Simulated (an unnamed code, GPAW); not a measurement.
## A script for MgSe (GLLB-SC)

These are simulated results from GPAW 26.7.0, not measurements. The cell was built from a prototype and was relaxed with r2SCAN in plane waves (unnamed code). Not every such cell is a known phase. All runs are without spin polarisation.

Space group F-43m (No. 216), cubic; a = 5.947 Å in the conventional setting, 26.29 Å³ an atom. Mg has 4 Se at 2.58 Å; Se has 4 Mg at 2.58 Å.

GLLB-SC is a model potential. Its fundamental gap is the Kohn-Sham gap plus a derivative discontinuity, which the script evaluates at the band edges among the listed k points. Its total energy isn't variational and serves nothing here.

The script, run.py:

```python
import json
from ase import Atoms
from gpaw import GPAW, PW, FermiDirac

atoms = Atoms(['Mg', 'Se'],
              cell=[[0.0, 2.973541, 2.973541], [2.973541, 0.0, 2.973541], [2.973541, 2.973541, 0.0]],
              scaled_positions=[[-0.0, 0.0, 0.0], [0.25, 0.25, 0.25]],
              pbc=True)
calc = GPAW(mode=PW(400), xc='GLLBSC', kpts={'size': (6, 6, 6), 'gamma': True},
            occupations=FermiDirac(0.02), maxiter=100, legacy_gpaw=True, txt='gpaw.txt')
atoms.calc = calc
res = {'energy': atoms.get_potential_energy(force_consistent=True)}
res['electrons'] = calc.get_number_of_electrons()
res['k'] = calc.get_ibz_k_points().tolist()
res['levels'] = [calc.get_eigenvalues(kpt=i).tolist() for i in range(len(res['k']))]
points = [[0.0, 0.0, 0.0], [-0.5, -0.5, 0.0], [-0.375, -0.375, 0.25], [-0.375, 0.0, 0.375], [0.0, 0.0, 0.5], [-0.5, -0.25, 0.25]]
bands = calc.fixed_density(kpts=points, symmetry='off', nbands=round(res['electrons']) // 2 + 6, convergence={'bands': -2}, txt='bands.txt')
res['points'] = [bands.get_eigenvalues(kpt=i).tolist() for i in range(len(points))]
homo, lumo = bands.get_homo_lumo()
potential = calc.hamiltonian.xc.response.calculate_discontinuity_potential(homo, lumo)
res['discontinuity'] = bands.hamiltonian.xc.response.calculate_discontinuity(potential)
json.dump(res, open('results.json', 'w'))
print('free energy (eV):', round(res['energy'], 5))
```

Command: `python run.py`.

The log gpaw.txt, trimmed of paths, versions and times, then the last line on the terminal. An iter line gives the energy in eV and the logarithms of the changes of orbitals (plane waves alone) and density (c: converged):

```
___ ___ ___ _ _ _
 |   |   |_  | | | |

 | | | | | . | | | |

 |__ |  _|___|_____|  26.7.0
 |___|_|

Input parameters:
  kpts: {gamma: True,
         size: (6, 6, 6)}
  maxiter: 100
  mode: {ecut: 400.0,
         name: pw}
  occupations: {fixmagmom: False,
                name: fermi-dirac,
                width: 0.02}
  xc: GLLBSC

System changes: positions, numbers, cell, pbc, initial_charges, initial_magmoms

Initialize ...

species:
  Mg:
    name:    Magnesium
    Z:       12.0
    valence: 10
    core:    2
    charge:  0.0  # [|e|]
    compensation charges:
      type: gauss
      rc: 0.33  # [Å]
      lmax: 2
    cutoffs:
      filter: 1.86  # [Å]
      core: 0.54  # [Å]
    projectors
    | kind |    occ | energy [eV] | rcut [Å] |

    |------|--------|-------------|----------|

    |   2s |  2.000 |     -81.998 |    1.090 |

    |   3s |  2.000 |      -6.877 |    1.090 |

    |   2p |  6.000 |     -48.239 |    1.085 |

    |   3p |  0.000 |      -3.605 |    1.085 |

    |    d |        |       0.000 |    1.037 |

    Using partial waves for Mg as LCAO basis

  Se:
    name:    Selenium
    Z:       34.0
    valence: 6
    core:    28
    charge:  0.0  # [|e|]
    compensation charges:
      type: gauss
      rc: 0.27  # [Å]
      lmax: 2
    cutoffs:
      filter: 1.77  # [Å]
      core: 2.61  # [Å]
    projectors
    | kind |    occ | energy [eV] | rcut [Å] |

    |------|--------|-------------|----------|

    |   4s |  2.000 |     -19.929 |    0.847 |

    |   4p |  4.000 |      -9.440 |    1.005 |

    |    s |        |       7.282 |    0.847 |

    |    p |        |      17.771 |    1.005 |

    |    d |        |       0.000 |    0.847 |

    Using partial waves for Se as LCAO basis

Reference energy: -71494.880699  # eV

Spin-paired calculation

Convergence criteria:
 Maximum [total energy] change in last 3 cyles: 0.0005 eV / valence electron
 Maximum integral of absolute [dens]ity change: 0.0001 electrons / valence electron
 Maximum integral of absolute [eigenst]ate change: 4e-08 eV^2 / valence electron
 Maximum number of scf [iter]ations: 100
 (Square brackets indicate name in SCF output, whereas a 'c' in
 the SCF output indicates the quantity has converged.)

Symmetries present (total): 24

  ( 1  0  0)  ( 1  0  0)  ( 1  0 -1)  ( 1  0 -1)  ( 1 -1  0)  ( 1 -1  0)
  ( 0  1  0)  ( 0  0  1)  ( 0  1 -1)  ( 0  0 -1)  ( 0 -1  1)  ( 0 -1  0)
  ( 0  0  1)  ( 0  1  0)  ( 0  0 -1)  ( 0  1 -1)  ( 0 -1  0)  ( 0 -1  1)

  ( 0  1  0)  ( 0  1  0)  ( 0  1 -1)  ( 0  1 -1)  ( 0  0  1)  ( 0  0  1)
  ( 1  0  0)  ( 0  0  1)  ( 1  0 -1)  ( 0  0 -1)  ( 1  0  0)  ( 0  1  0)
  ( 0  0  1)  ( 1  0  0)  ( 0  0 -1)  ( 1  0 -1)  ( 0  1  0)  ( 1  0  0)

  ( 0  0 -1)  ( 0  0 -1)  ( 0 -1  1)  ( 0 -1  1)  ( 0 -1  0)  ( 0 -1  0)
  ( 1  0 -1)  ( 0  1 -1)  ( 1 -1  0)  ( 0 -1  0)  ( 1 -1  0)  ( 0 -1  1)
  ( 0  1 -1)  ( 1  0 -1)  ( 0 -1  0)  ( 1 -1  0)  ( 0 -1  1)  ( 1 -1  0)

  (-1  1  0)  (-1  1  0)  (-1  0  1)  (-1  0  1)  (-1  0  0)  (-1  0  0)
  (-1  0  1)  (-1  0  0)  (-1  1  0)  (-1  0  0)  (-1  1  0)  (-1  0  1)
  (-1  0  0)  (-1  0  1)  (-1  0  0)  (-1  1  0)  (-1  0  1)  (-1  1  0)

216 k-points: 6 x 6 x 6 Monkhorst-Pack grid + [1/12,1/12,1/12]
16 k-points in the irreducible part of the Brillouin zone
       k-points in crystal coordinates                weights
   0:     0.00000000    0.00000000    0.00000000          1/216
   1:     0.16666667    0.16666667    0.00000000          6/216
   2:     0.16666667    0.16666667    0.16666667          8/216
   3:     0.33333333    0.16666667    0.16666667         12/216
   4:     0.33333333    0.33333333   -0.33333333         12/216
   5:     0.33333333    0.33333333    0.00000000          6/216
   6:     0.33333333    0.33333333    0.16666667         24/216
   7:     0.33333333    0.33333333    0.33333333          8/216
   8:     0.50000000    0.33333333   -0.33333333         24/216
   9:     0.50000000    0.33333333   -0.16666667         12/216
          ...
  15:     0.50000000    0.50000000    0.50000000          4/216

Wave functions: Plane wave expansion
  Cutoff energy: 400.000 eV
  Number of coefficients (min, max): 941, 982
  Pulay-stress correction: 0.000000 eV/Ang^3 (de/decut=0.000000)
  Using FFTW library
  ScaLapack parameters: grid=1x1, blocksize=None
  Wavefunction extrapolation:
    Improved wavefunction reuse through dual PAW basis

Occupation numbers: Fermi-Dirac:
  width: 0.0200  # eV

Eigensolver
   Davidson(niter=2)

Densities:
  Coarse grid: 20*20*20 grid
  Fine grid: 40*40*40 grid
  Total Charge: 0.000000

Density mixing:
  Method: separate
  Backend: msr1
  Linear mixing parameter: 0.05
  old densities: 10
  Width of damping distribution: 1.1
  Damping of long wavelength oscillations: 20

Hamiltonian:
  XC and Coulomb potentials evaluated on a 40*40*40 grid
  Using the GLLBSC Exchange-Correlation functional
  External potential:
    NoExternalPotential

XC parameters: GLLBSC functional being used consists of
  -----------------------------------------------------------------------
  | Weight | Module     | Description                                   |

  -----------------------------------------------------------------------
  |  1.000 | SCREENING  | GGA_X_PBE_SOL with 2 nearest neighbor stencil |

  |  1.000 | RESPONSE   | eps=0.0500 eV                                 |

  |  1.000 | XC         | GGA_C_PBE_SOL with 2 nearest neighbor stencil |

  -----------------------------------------------------------------------

Total number of cores used: 1

Number of atoms: 2
Number of atomic orbitals: 12
Number of bands in calculation: 12
Number of valence electrons: 16
Bands to converge: occupied

... initialized

Initializing position-dependent things.

Density initialized from atomic densities
Creating initial wave functions:
  12 bands from LCAO basis set
Positions:
   0 Mg     0.000000    0.000000    0.000000    ( 0.0000,  0.0000,  0.0000)
   1 Se     1.486770    1.486770    1.486770    ( 0.0000,  0.0000,  0.0000)

Unit cell:
           periodic     x           y           z      points  spacing
  1. axis:    yes    0.000000    2.973541    2.973541    20     0.1717
  2. axis:    yes    2.973541    0.000000    2.973541    20     0.1717
  3. axis:    yes    2.973541    2.973541    0.000000    20     0.1717

  Lengths:   4.205222   4.205222   4.205222
  Angles:   60.000000  60.000000  60.000000

Effective grid spacing dv^(1/3) = 0.1873

iter:   1    -8.953582
iter:   2    -9.876792   -0.86  -1.13
iter:   3   -10.132131   -1.80  -1.01
iter:   4   -10.141079   -2.68  -0.97
iter:   5    -9.747471   -2.66  -0.97
iter:   6    -9.351603   -2.47  -1.04
iter:   7    -8.862460   -2.17  -1.13
iter:   8    -8.600041   -2.94  -1.26
iter:   9    -8.353094   -2.96  -1.45
iter:  10    -8.171981   -3.15  -1.52
iter:  11    -7.994955   -2.65  -1.73
iter:  12    -8.008271   -4.11  -2.87
iter:  13    -8.011922   -5.28  -3.15
iter:  14    -8.016106c  -6.21  -3.69
iter:  15    -8.017592c  -6.76  -4.13c
iter:  16    -8.016787c  -7.50c -4.20c

Converged after 16 iterations.

Energy contributions relative to reference atoms: (reference = -71494.880699)

Kinetic:        +34.072469
Potential:      -30.883578
External:        +0.000000
XC:             -11.311215
Entropy (-ST):   -0.000000
Local:           +0.105537
SIC:             +0.000000
--------------------------
Free energy:     -8.016787
Extrapolated:    -8.016787

GLLBSC response reference energy: 0.43269 eV (from HOMO)

Showing only first 2 kpts
 Kpt  Band  Eigenvalues  Occupancy
  0     6      0.43319    2.00000
  0     7      0.43319    2.00000
  0     8      3.81038    0.00000
  0     9      8.04456    0.00000

  1     6      0.12725    2.00000
  1     7      0.12725    2.00000
  1     8      5.14363    0.00000
  1     9      7.22568    0.00000

Fermi level: 0.90743

Gap: 3.377 eV
Transition (v -> c):
  (s=0, k=0, n=7, [0.00, 0.00, 0.00]) -> (s=0, k=0, n=8, [0.00, 0.00, 0.00])
No difference between direct/indirect transitions

free energy (eV): -8.01679
```

The gap in the log is over the mesh alone; results.json adds the listed points. GLLB-SC gives a gap of 5.00 eV (3.377 eV Kohn-Sham over the listed points plus 1.626 eV discontinuity). On the same cell, plane-wave PBE (unnamed code, 8×8×8 k points and the special points) gives a gap of 2.65 eV and r2SCAN a gap of 3.33 eV; on shared hosts these took about 3.2 and 8.2 core-seconds on the 2-atom cell. Semilocal gaps usually lie below measured ones.

The runs are scalar-relativistic, without spin-orbit coupling.
